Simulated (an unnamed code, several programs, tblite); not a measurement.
Energy against volume for LaBi (zincblende), at fixed shape and fractional coordinates, computed by several methods (PBE and r2SCAN, where shown, with plane waves in the unnamed code); the cell shown is that of r2SCAN. Space group F-43m (No. 216), cubic; a = 7.388 Å in the conventional setting, 50.41 Å³ an atom. La is surrounded by 4 Bi at 3.20 Å; Bi is surrounded by 4 La at 3.20 Å. (Calculated; spin-unpolarised; the phase may be known or hypothetical.) Energies count from each curve's lowest point; fits are third-order Birch-Murnaghan.

```yaml
crystal:
  lattice:
    - [0.00000, 3.69402, 3.69402]
    - [3.69402, 0.00000, 3.69402]
    - [3.69402, 3.69402, 0.00000]
  atoms:
    - { symbol: La, position: [0.00000, 0.00000, 0.00000] }
    - { symbol: Bi, position: [0.25000, 0.25000, 0.25000] }
```

GFN1-xTB (tblite), on the shape of the cell shown, as a cluster of 64 atoms at the zone centre:
```tsv
V (Å³/atom)	E (meV/atom)
44.359	73.09
47.383	29.14
50.408	6.04
53.432	0.00
56.457	7.99
```
This method gives a far smaller gap than DFT in a full basis, or none.
V₀ = 53.12 Å³ an atom and B₀ = 13 GPa.

PBE, on the shape of its own relaxed cell:
```
V (Å³/atom)  E (meV/atom)
     47.769         18.52
     49.293          4.37
     50.818          0.00
     52.342          4.04
     53.867         15.27
```
V₀ = 50.81 Å³ an atom and B₀ = 29 GPa.

light PBE (260 eV and a coarse mesh), on the shape of the cell shown:

| V (Å³/atom) | E (meV/atom) |
| --- | --- |
| 46.375 | 74.16 |
| 48.392 | 34.77 |
| 50.408 | 0.00 |
| 52.424 | 33.60 |
| 54.440 | 4.67 |
| 56.457 | 45.28 |

The points scatter about the fit by more than 0.3 meV an atom, since at so low a cutoff the number of plane waves jumps with the volume, so no fit is quoted.

r2SCAN, on the shape of its own relaxed cell:
```csv
V (Å³/atom),E (meV/atom)
47.383,19.96
48.896,4.73
50.408,0.00
51.920,4.29
53.432,16.36
```
V₀ = 50.41 Å³ an atom and B₀ = 32 GPa.

Spin-orbit coupling is left out; in compounds of Pb, Bi, Tl or Hg it can lower a gap by up to about 1 eV, split its edges or invert the bands.

Wall times, where recorded: PBE single point in the unnamed code (11 runs, 2 atoms), 0.4 to 1.7 s each on 2 threads; r2SCAN single point in the unnamed code (5 runs, 2 atoms), 4 to 4.8 s each on 2 threads. They ran on Arm Neoverse V1. Each time covers all that its run computed. The hosts were shared with other jobs. The unnamed code was a development build.
